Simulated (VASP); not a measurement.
Slab: PtSe2, a slab with vacuum.

```xyz
3
Lattice="3.5855 0.0000 0.0000 -1.7928 3.1052 0.0000 0.0000 0.0000 21.1146" Properties=species:S:1:pos:R:3 pbc="T T T"
Pt    0.0000    0.0000   10.5573
Se    0.0000    2.0701   12.0480
Se    0.0000    2.0701    9.0666
```

The cell was built by a generator and needn't be a form met in nature.

Program: VASP 6.6.1. Alike in all runs: task band structure; potentials or basis VASP PAW PBE potentials, release 64 (Pt, Se); cell as given; k mesh 12 × 12 × 1; cutoff (eV) 520; smearing gaussian 0.03 eV. Hardware: 1 thread of Intel(R) Xeon(R) Platinum 8488C (Sapphire Rapids), on a shared host.

Order these runs on this cell by their wall time, lowest first.
A. level PBE+D3(BJ); spin off
B. level r2SCAN; spin off
C. level PBE+D3(BJ); spin SOC, no magnetisation

A (180 s), B (590 s), C (1200 s).
